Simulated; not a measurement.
**Relaxation: CrO2**

Run with:

```bash
dft run input.yaml --threads 2 --pin off --max-ram 4096MiB --backend cpu --events-out ev --progress --plain --runs-dir out
```

input.yaml:

```yaml
crystal:
  lattice:
    - [4.53021381, 0.0, 0.0]
    - [0.0, 4.53021381, 0.0]
    - [0.0, 0.0, 2.97794364]
  atoms:
    - { symbol: Cr, position: [0.0, 0.0, 0.0], spin: 2.0 }
    - { symbol: Cr, position: [0.5, 0.5, 0.5], spin: 2.0 }
    - { symbol: O, position: [0.304, 0.304, 0.0] }
    - { symbol: O, position: [0.696, 0.696, 0.0] }
    - { symbol: O, position: [0.804, 0.196, 0.5] }
    - { symbol: O, position: [0.196, 0.804, 0.5] }
kpoints:
  mp_grid: { grid: [5, 5, 8], shift: [0, 0, 0] }
magnetization:
  spin_polarized: true
scf:
  occupations: { method: fermi_dirac }
  lower_state_search: "off"
hamiltonian:
  pseudopotentials: { kind: paw }
  xc: r2scan
basis:
  ecutwfc: 500
  fft_grid_basis: typed
relax:
  max_steps: 40
  cell: { p_target: 0.0 }
output:
  forces: true
  stress: true
  eigenvalues: true
  bader: true
  populations: true
  elf: true
  write_potential: true
  volumetric_format: npy
  dos:
    e_range: [-12, 8]
    de: 0.05
    projected: { site_lists: { Cr: [Cr], O: [O] } }
  write_density: true
checkpoint:
  read: saved_state
```

Origin of the cell: a known structure type with other elements, at an estimated volume, so it need not be a known compound.

The smearing width isn't typed, so it takes its default of 0.1 eV.

The saved state is a converged single point of the same cell, with its larger moments on Cr1 up, Cr2 up.

Steps («new basis» is an SCF on plane waves selected anew at the same cell):

```
step  ΔF (meV/atom)  max force component (eV/Å)  P (GPa)  volume (Å³)  SCF iterations   step was
   1            0.0                       0.069   -16.66        61.12               8   accepted
   2          -36.2                       0.022    -7.33        58.28              10   accepted
   3          -43.5                       0.025     1.41        56.19              10   accepted
   4          -43.6                       0.001     0.00        56.48               7   accepted
   5          -43.6                       0.001     0.00        56.48               5   accepted
   6          -42.9                       0.001     0.04        56.48              11  new basis
   7          -42.9                       0.002     0.00        56.49               5   accepted
   8          -42.9                       0.002     0.00        56.49               7  new basis
```

Step 1, with forces in eV/Å:

```xyz
6
Lattice="4.530 0.000 0.000 0.000 4.530 0.000 0.000 0.000 2.978" Properties=species:S:1:pos:R:3:forces:R:3 pbc="T T T" step=1
Cr    0.000    0.000    0.000    0.000    0.000    0.000
Cr    2.265    2.265    1.489    0.000    0.000    0.000
O     1.377    1.377    0.000    0.069    0.069    0.000
O     3.153    3.153    0.000   -0.069   -0.069    0.000
O     3.642    0.888    1.489    0.069   -0.069    0.000
O     0.888    3.642    1.489   -0.069    0.069    0.000
```

Step 2, with forces in eV/Å:

```xyz
6
Lattice="4.454 0.000 0.000 0.000 4.454 0.000 0.000 0.000 2.938" Properties=species:S:1:pos:R:3:forces:R:3 pbc="T T T" step=2
Cr    0.000    0.000    0.000    0.000    0.000    0.000
Cr    2.227    2.227    1.469    0.000    0.000    0.000
O     1.353    1.353    0.000   -0.022   -0.022    0.000
O     3.101    3.101    0.000    0.022    0.022    0.000
O     3.580    0.874    1.469   -0.022    0.022    0.000
O     0.874    3.580    1.469    0.022   -0.022    0.000
```

Step 3, with forces in eV/Å:

```xyz
6
Lattice="4.398 0.000 0.000 0.000 4.398 0.000 0.000 0.000 2.905" Properties=species:S:1:pos:R:3:forces:R:3 pbc="T T T" step=3
Cr    0.000    0.000    0.000    0.000    0.000    0.000
Cr    2.199    2.199    1.452    0.000    0.000    0.000
O     1.333    1.333    0.000   -0.025   -0.025    0.000
O     3.066    3.066    0.000    0.025    0.025    0.000
O     3.532    0.867    1.452   -0.025    0.025    0.000
O     0.867    3.532    1.452    0.025   -0.025    0.000
```

Step 8, with forces in eV/Å:

```xyz
6
Lattice="4.405 0.000 0.000 0.000 4.405 0.000 0.000 0.000 2.911" Properties=species:S:1:pos:R:3:forces:R:3 pbc="T T T" step=8
Cr    0.000    0.000    0.000    0.000    0.000    0.000
Cr    2.202    2.202    1.456    0.000    0.000    0.000
O     1.334    1.334    0.000    0.002    0.002    0.000
O     3.071    3.071    0.000   -0.002   -0.002    0.000
O     3.536    0.869    1.456    0.002   -0.002    0.000
O     0.869    3.536    1.456   -0.002    0.002    0.000
```

```yaml
Free_energy_lowered_by: 42.9 meV/atom
Volume_change: -7.57 %
Final_pressure: 0.00 GPa
Relaxation_steps_listed: 8
Site_moments_at_the_end_small_spheres_which_read_low: Cr1 +1.8, Cr2 +1.8 μB
Total_moment: 4.00 μB
```

Caveats: the relaxation held the start's symmetry, so the end may be a saddle point.

The run took 74 s on 2 threads of Intel(R) Xeon(R) 6975P-C (Granite Rapids) (shared host), peak memory 0.62 GiB, from a saved density.
